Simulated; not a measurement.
Below is a relaxed structure of Mg3TiCu4. The cell was found from a structure generator's guess, not taken from experiment.

Level of theory: DFT PBE, scalar-relativistic, plane waves, PAW. Cutoff 420 eV, Γ-centred mesh, Gaussian smearing, no spin polarisation.

```yaml
crystal:
  lattice:
    - [6.33892, 0.00000, 0.00000]
    - [0.00000, 6.33892, 0.00000]
    - [0.00000, 0.00000, 3.08618]
  atoms:
    - { symbol: Mg, position: [0.00000, 0.00000, 0.50000] }
    - { symbol: Mg, position: [0.50000, 0.00000, 0.50000] }
    - { symbol: Mg, position: [0.00000, 0.50000, 0.50000] }
    - { symbol: Ti, position: [0.50000, 0.50000, 0.50000] }
    - { symbol: Cu, position: [0.73589, 0.73589, 0.00000] }
    - { symbol: Cu, position: [0.26411, 0.26411, 0.00000] }
    - { symbol: Cu, position: [0.26411, 0.73589, 0.00000] }
    - { symbol: Cu, position: [0.73589, 0.26411, 0.00000] }
```

The zero of energy is the elements' standard structures at the same level; no fitted shifts are applied.

Q: Find its symmetry and describe it.

A: P4/mmm (No. 123). Conventional cell: a = 6.339 Å, c = 3.086 Å. Around Mg on a site of symmetry 4/mmm lie 8 Cu at 2.83 Å and 6 Mg at 3.09–3.17 Å; Mg on a site of symmetry mmm is surrounded by 8 Cu at 2.72 Å, 4 Mg at 3.09–3.17 Å and 2 Ti at 3.17 Å; Ti is surrounded by 8 Cu at 2.62 Å, 2 Ti at 3.09 Å and 4 Mg at 3.17 Å; Cu has 2 Ti at 2.62 Å, 6 Mg at 2.72–2.83 Å, 4 Cu at 2.99–3.09 Å and 2 Cu at 3.35 Å.

Q: What is its formation energy per atom?

A: −0.09 eV/atom. A negative formation energy is needed for stability but isn't enough: competing phases decide.

Q: Is it a metal?

A: Yes, bands cross the Fermi level on the 6×6×10 mesh.

The last run used a 6×6×10 mesh (in the run's order of axes) for its 8-atom cell and Gaussian smearing of 0.10 eV. A later test with randomly moved atoms came back to the same energy, though modes that don't fit the test's cell weren't probed.

Wall-clock times with 8 atoms in the input, where recorded: PBE single point, 63 s; PBE cell relaxation (2 runs), 3.7 to 6.6 min each. They ran on one thread of Arm Neoverse V1. Launch command: `dft run input.yaml --threads 1 --pin off --max-ram 2560MiB --backend cpu --events-out ev --progress --plain --runs-dir out`. This isn't a like-for-like benchmark. The hosts were shared with other jobs. The program was a development build.
